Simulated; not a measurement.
# SrHg: pressure and formation energy against volume per atom

Results calculated with an electronic-structure code, not measured. Plane-wave density functional theory, PAW datasets, Gaussian smearing 0.05 eV: one cell in which all forces lie under 0.002 eV/angstrom; stress (xx yy zz yz xz xy) and pressure positive in compression; site moments are of spin alone; formation energy from the elements run alike, uncorrected.

Cell of the first row (space group Pm-3m, No. 221):
```
CELL_PARAMETERS angstrom
3.86100 0.00000 0.00000
0.00000 3.86100 0.00000
0.00000 0.00000 3.86100
ATOMIC_POSITIONS crystal
Sr 0.00000 0.00000 0.00000
Hg 0.50000 0.50000 0.50000
```

Settings of every row: paw set soft_2; functional PBEsol; spin treatment none; moment partition spheres; spin axis none; wave cutoff 420 eV; k mesh 8x8x8; SCF start atoms; lower state search light; symmetry use detected.

Atom first moment, atom hubbard u: 0 on all atoms.

Limits: formation energy without spin-orbit coupling on heavy elements.

```csv
row,volume per atom (Å³),pressure (GPa),formation energy (eV per atom)
1,28.778,1.561,-0.564
2,29.377,0.741,-0.5683
3,29.971,0.014,-0.5697
4,29.977,0.008,-0.5697
5,30.576,-0.646,-0.5685
6,30.973,-1.039,-0.5664
7,31.176,-1.229,-0.565
8,31.241,-1.289,-0.5645
9,31.266,-1.311,-0.5643
10,31.605,?,?
```

Question: what pressure and formation energy should row 10 give?

Worked fit of pressure. Take u = (V_r/V)^(2/3) − 1 with V_r = 30.576 Å³ an atom, which is twice the finite (Eulerian) strain; such expansions in the strain, on which the Birch-Murnaghan equation of state is built, carry the rest volume and the bulk modulus. The shown rows have u = 0.04123, 0.02703, 0.01341, 0.01328, 0, -0.00856, -0.01287, -0.01424, -0.01477. Least squares give pressure = −0.6458 + 47.217 × u + 148.12 × u² + 118 × u³ GPa; a parabola predicts inner rows, each left out in turn, worse (root mean square 0.00077 against 0.00045 GPa). The rows lie off it by 0.000, 0.000, 0.000, 0.000, 0.000, 0.000, 0.000, -0.001, 0.000. The pressure vanishes at u = 0.0131, or V = 29.98 Å³ an atom, and there the bulk modulus at fixed shape and fractions is B = −V dP/dV = (2/3)(1 + u) dP/du = 34.6 GPa. The withheld row has u = -0.02182, so the fit gives −0.6458 + 47.217 × (-0.02182) + 148.12 × (-0.02182)² + 118 × (-0.02182)³ = -1.607 GPa.

The calculation gave -1.608 GPa. The fit lies 0.001 GPa (0.032 % of the column's range) above it, one unit of the last digit. This row lies beyond the range of the fit.

Worked fit of formation energy. Take u = (V_r/V)^(2/3) − 1 with V_r = 30.576 Å³ an atom, which is twice the finite (Eulerian) strain; such expansions in the strain, on which the Birch-Murnaghan equation of state is built, carry the rest volume and the bulk modulus. The shown rows have u = 0.04123, 0.02703, 0.01341, 0.01328, 0, -0.00856, -0.01287, -0.01424, -0.01477. Least squares give formation energy = −0.56852 − 0.1824 × u + 7.076 × u² eV per atom; a straight line predicts inner rows, each left out in turn, worse (root mean square 0.0022 against 2.4e-05 eV per atom). All shown rows lie on it to the printed digit. The withheld row has u = -0.02182, so the fit gives −0.56852 − 0.1824 × (-0.02182) + 7.076 × (-0.02182)² = -0.5612 eV per atom.

The calculation gave -0.5612 eV per atom. The fit meets it to the printed digit. This row lies beyond the range of the fit.

Cost: 10 timed runs behind this (PBEsol single point; inputs of 2 atoms) needed 0.85 to 1.3 s of wall time each (median 1.2 s), on 4 threads of Arm Neoverse V1 (where recorded). Some hosts were shared with other jobs. The program was a development build.
